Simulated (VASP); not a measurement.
Runs of VASP 6.6.1 on Fe. The cell holds a slab with vacuum, 7 atoms: a = 2.867 Å, b = 2.867 Å, c = 22.601 Å, α = 90.00°, β = 90.00°, γ = 90.00°. The slab is cut from a database's or a generator's crystal, which needn't be the stable form of the element.

| level | potentials or basis | gap on the mesh (eV) | moment (μB) | largest force (eV/Å) |
| --- | --- | --- | --- | --- |
| LDA | VASP PAW LDA potentials, release 64 (Fe) | none | (b) | 1.26 |
| r2SCAN | VASP PAW PBE potentials, release 64 (Fe) | none | 19.77 | 0.43 |
| PBE | VASP PAW PBE potentials, release 64 (Fe) | none | 18.10 | 0.45 |
| PBEsol | VASP PAW PBE potentials, release 64 (Fe) | none | 18.10 | (a) |

Alike in all rows: task work function; spin collinear, ferromagnetic start; cell as given; k mesh 12 × 12 × 1; cutoff (eV) 520; smearing gaussian 0.1 eV.

Fill in the values left out.

(a) 0.84; (b) 17.33.

Caveats: the PAW data sets were made with another functional, which shifts forces and pressure a little (some runs).

A k mesh can miss the band edges.

A gap of «none» marks a metal or a gap under the smearing width.

Not every run made on this cell is shown here.

Time and hardware: 4 timed runs behind this took 19 to 73 min of wall time each, on one MPI rank of AMD EPYC 9R45 (Zen 5) or Intel Xeon Platinum 8259CL (Skylake/Cascade Lake). Launch command: `mpirun -np 1 vasp_std > vasp.out`. The hosts were shared with other jobs.
